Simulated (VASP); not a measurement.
# MoSe2 (R3m) in VASP: settings compared, part 2 of 2

VASP 6.6.1.

### Step 3. Single point, r2SCAN (biaxial_xy strain -2.1%)

POSCAR reads:

```
MoSe2
1.0
    1.6192533149      0.9348763372      6.5331238605
   -1.6192533149      0.9348763372      6.5331238605
    0.0000000000     -1.8697526745      6.5331238605
Mo Se
1 2
Direct
   -0.0000262881     -0.0000262881     -0.0000262881
    0.4189844388      0.4189844388      0.4189844388
    0.2477085162      0.2477085162      0.2477085162
```

INCAR.step1 reads:

```
ALGO = Normal ; EDIFF = 1E-4
ENCUT = 520 ; GGA = PE
ISMEAR = 0 ; LASPH = T
LCHARG = F ; LREAL = F
LWAVE = T ; NBANDS = 20
NELM = 100 ; PREC = Accurate
SIGMA = 0.01
```

INCAR.step2 reads:

```
ALGO = Normal ; EDIFF = 1E-7
ENCUT = 520 ; ISIF = 2
ISMEAR = 0 ; ISTART = 1
LASPH = T ; LCHARG = F
LMIXTAU = T ; LREAL = F
LWAVE = F ; METAGGA = R2SCAN
NBANDS = 20 ; NELM = 100
PREC = Accurate ; SIGMA = 0.01
```

KPOINTS reads:

```
k-points
0
Gamma
  10 10 10
```

Potentials or basis: VASP PAW PBE potentials, release 64 (Mo_sv, Se).

The run is started by

```
cat potpaw_PBE.64/Mo_sv/POTCAR potpaw_PBE.64/Se/POTCAR > POTCAR
cp INCAR.step1 INCAR
mpirun -np 1 vasp_std > vasp.out
cp INCAR.step2 INCAR
mpirun -np 1 vasp_std > vasp.out
```

OUTCAR:

```text
EDIFF = 1E-7
   ENCUT = 520
   ISIF = 2
   ISMEAR = 0
   ISTART = 1
   LASPH = T
   LREAL = F
   METAGGA = R2SCAN
   NELM = 100
   PREC = Accurate

 ion  position               nearest neighbor table
   1  1.000  1.000  1.000-   3 2.51   3 2.51   3 2.51   2 2.51   2 2.51   2 2.51
   2  0.419  0.419  0.419-   1 2.51   1 2.51   1 2.51
   3  0.248  0.248  0.248-   1 2.51   1 2.51   1 2.51

  LATTYP: Found a trigonal (rhomboedric) cell.
 ALAT       =     6.7954162816
 COS(alpha) =     0.8864394591

  Lattice vectors:

 A1 = (   1.6192533149,   0.9348763372,   6.5331238605)
 A2 = (  -1.6192533149,   0.9348763372,   6.5331238605)
 A3 = (   0.0000000000,  -1.8697526745,   6.5331238605)

Analysis of symmetry for initial positions (statically):
=====================================================================
 Subroutine PRICEL returns:
 Original cell was already a primitive cell.

 Routine SETGRP: Setting up the symmetry group for a
 trigonal (rhombohedral) supercell.

 Subroutine GETGRP returns: Found  6 space group operations
 (whereof  6 operations were pure point group operations)
 out of a pool of 12 trial point group operations.

The static configuration has the point symmetry C_3v.

Analysis of symmetry for dynamics (positions and initial velocities):
=====================================================================
 Subroutine PRICEL returns:
 Original cell was already a primitive cell.

 Routine SETGRP: Setting up the symmetry group for a
 trigonal (rhombohedral) supercell.

 Subroutine GETGRP returns: Found  6 space group operations
 (whereof  6 operations were pure point group operations)
 out of a pool of 12 trial point group operations.

The dynamic configuration has the point symmetry C_3v.

 Subroutine INISYM returns: Found  6 space group operations
 (whereof  6 operations are pure point group operations),
[... 114 lines left out ...]
   EFERMI_NEDOS =   21; number of points for ismear=-14 and -15
   IALGO  =     38    algorithm
   IMIX   =      4    mixing-type and parameters
     AMIX     =   0.40;   BMIX     =  1.00
     AMIX_MAG =   1.60;   BMIX_MAG =  1.00
  volume/ion in A,a.u.               =      19.78       133.48
  Fermi-wavevector in a.u.,A,eV,Ry     =   1.243423  2.349729 21.035979  1.546101
  Thomas-Fermi vector in A             =   2.377734
   LORBIT       =      0    0 simple, 1 ext, 2 COOP (PROOUT), +10 PAW based schemes
   METAGGA = R2SCAN    functional components
   LHFCALC =     F    Hartree Fock is set to
   AEXX    =    0.0000 exact exchange contribution
   IVDW    =     0    specifies the selected vdW correction
   LEPSILON=     F    determine dielectric tensor
   LRPA    =     F    only Hartree local field effects (RPA)
 non-spin polarized calculation
 Gauss-broadening in eV      SIGMA  =   0.01
  energy-cutoff  :      520.00
  volume of cell :       59.34
 maximum number of plane-waves:      1620
 NGX is ok and might be reduce to    54
   NGX = 25   NGY = 25   NGZ = 25

 number of electron      25.9999999 magnetization

 Free energy of the ion-electron system (eV)
  ---------------------------------------------------
  ext. energy  EPLUGINS =         0.00000000
  ---------------------------------------------------
  free energy    TOTEN  =       -56.86475644 eV

  energy without entropy =      -56.86475644  energy(sigma->0) =      -56.86475644

 E-fermi :   6.4574     XC(G=0): -11.4093

 val. band max:        6.3840545031   @ k =   0.5000   0.5000   0.5000
 cond. band min:       7.4537045838   @ k =  -0.2000   0.2000   0.0000
 fundamental gap:      1.0696500807
 Fermi energy:         6.4573769178

 k-point     1 :       0.0000    0.0000    0.0000
  band No.  band energies     occupation
      1     -56.6015      2.00000
      2     -30.0757      2.00000
      3     -29.8248      2.00000
      4     -29.8248      2.00000
      5      -9.1154      2.00000
      6      -7.6894      2.00000
[... 541 lines left out ...]
     19      14.4175      0.00000
     20      15.6666      0.00000

 [... further k-points ...]

------------------------ aborting loop because EDIFF is reached ----------------------------------------

  FORCE on cell =-STRESS in cart. coord.  units (eV):
  Direction    XX          YY          ZZ          XY          YZ          ZX
  --------------------------------------------------------------------------------------
  -------------------------------------------------------------------------------------
  Total        2.5673195      2.5673195      0.8323838      0.0000000     -0.0000000      0.0000000
  in kB       69.3185386     69.3185386     22.4746581      0.0000000     -0.0000000      0.0000000
  external PRESSURE =      53.7039118 kB  Pullay stress =       0.0000000 kB

 VOLUME and BASIS-vectors are now :
 -----------------------------------------------------------------------------
  energy-cutoff  :      520.00
  volume of cell :       59.34
      direct lattice vectors                 reciprocal lattice vectors
     1.619253315  0.934876337  6.533123860     0.308784299  0.178276698  0.051022044
    -1.619253315  0.934876337  6.533123860    -0.308784299  0.178276698  0.051022044
     0.000000000 -1.869752674  6.533123860     0.000000000 -0.356553396  0.051022044

 POSITION                                       TOTAL-FORCE (eV/Angst)
 -----------------------------------------------------------------------------------
      0.00000     -0.00000     19.59886         0.000000     -0.000000      0.000271
      0.00000     -0.00000      8.21183         0.000000      0.000000     -0.003038
      0.00000     -0.00000      4.85493         0.000000     -0.000000      0.002767
 -----------------------------------------------------------------------------------
    total drift:                                0.000000     -0.000000      0.000063

  FREE ENERGIE OF THE ION-ELECTRON SYSTEM (eV)
  ---------------------------------------------------
  free  energy   TOTEN  =       -56.8647564412 eV

  energy  without entropy=      -56.8647564412  energy(sigma->0) =      -56.86475644
```

OUTCAR.step1:

```text
EDIFF = 1E-4
   ENCUT = 520
   GGA = PE
   ISMEAR = 0
[... 780 lines left out ...]
      0.00000     -0.00000     19.59886         0.000000     -0.000000      0.001082
      0.00000     -0.00000      8.21183         0.000000     -0.000000      0.253448
      0.00000     -0.00000      4.85493         0.000000      0.000000     -0.254530
 -----------------------------------------------------------------------------------
    total drift:                                0.000000     -0.000000      0.000135

  FREE ENERGIE OF THE ION-ELECTRON SYSTEM (eV)
  ---------------------------------------------------
  free  energy   TOTEN  =       -19.8813888697 eV

  energy  without entropy=      -19.8813888697  energy(sigma->0) =      -19.88138887
```

Wall time 24 min (1 thread of Intel Xeon Platinum 8488C (Sapphire Rapids), shared host); peak memory 0.5 GiB.

What came out:

```
Free energy            : -56.8648 eV
Pressure               : 5.4 GPa
Largest force          : 0.003 eV/Å
Band gap on the k mesh : 1.07 eV, indirect (least direct gap 1.92 eV)
```

Forces in eV/Å, atoms in the order of the input:
```
Mo   0.000  0.000  0.000
Se   0.000  0.000 -0.003
Se   0.000  0.000  0.003
```

Levels at points of the mesh, in eV from the valence-band top:
| k point | band 11 | band 12 | band 13 | band 14 | band 15 | band 16 |
| --- | --- | --- | --- | --- | --- | --- |
| (0.00, 0.00, 0.00) | -1.42 | -1.18 | -1.02 | 2.85 | 2.85 | 3.21 |
| (0.50, 0.00, 0.00) | -2.20 | -1.19 | -0.79 | 1.99 | 2.21 | 3.84 |
| (0.50, 0.50, 0.00) | -2.80 | -1.02 | -0.98 | 1.95 | 2.41 | 3.41 |
| (0.50, 0.50, 0.50) | -1.39 | -1.39 | 0.00 | 2.97 | 2.97 | 3.05 |

Caveat: the PAW data sets were made with another functional, which shifts forces and pressure a little. A k mesh can miss the band edges.
